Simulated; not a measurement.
**Property card for B$_{6}$C**

Theory: DFT PBE, scalar-relativistic, plane waves, PAW.

Plane waves to 420 eV, a k mesh through Γ of 6×6×6 on the computed 14-atom cell and Gaussian smearing (0.10 eV); no spin polarisation.

The structure is relaxed at this level of theory with its symmetry kept, and needn't be the ground state of this composition.

Space group R-3m:H (No. 166). a = 5.555 Å, b = 5.555 Å, c = 12.243 Å, α = 90.00°, β = 90.00°, γ = 120.00°
| atom | site | symmetry | x | y | z |
| --- | --- | --- | --- | --- | --- |
| B | 18h | .m | 0.4934 | 0.5066 | 0.3075 |
| B | 18h | .m | 0.1121 | 0.8879 | 0.8885 |
| C | 6c | 3m | 0.3333 | 0.6667 | 0.2975 |

Question: Formation energy from the elements' standard states (uncorrected)?

Answer: -0.023 eV/atom.

Question: Kohn–Sham band gap?

Answer: none (metal).

Question: Density of states at the Fermi level?

Answer: 0.3 states/eV per cell.

Question: Orbital (Löwdin) character within 0.5 eV of the Fermi level?

Answer: B 2p 78 %, C 2p 17 %.

Question: Bulk modulus?

Answer: 207 GPa.

Question: Its pressure derivative?

Answer: 3.1.

The cell was found from a proposed guess, not taken from experiment. Löwdin shares on free-atom orbitals overweight diffuse shells.

Wall-clock times with 14 atoms in the input, where recorded: PBE cell relaxation (2 runs), 30 to 36 s each; PBE single point, 52 s. They ran on one thread of Arm Neoverse V1. The times give a sense of scale, and aren't a controlled comparison. The hosts were shared, and the program was a development build.
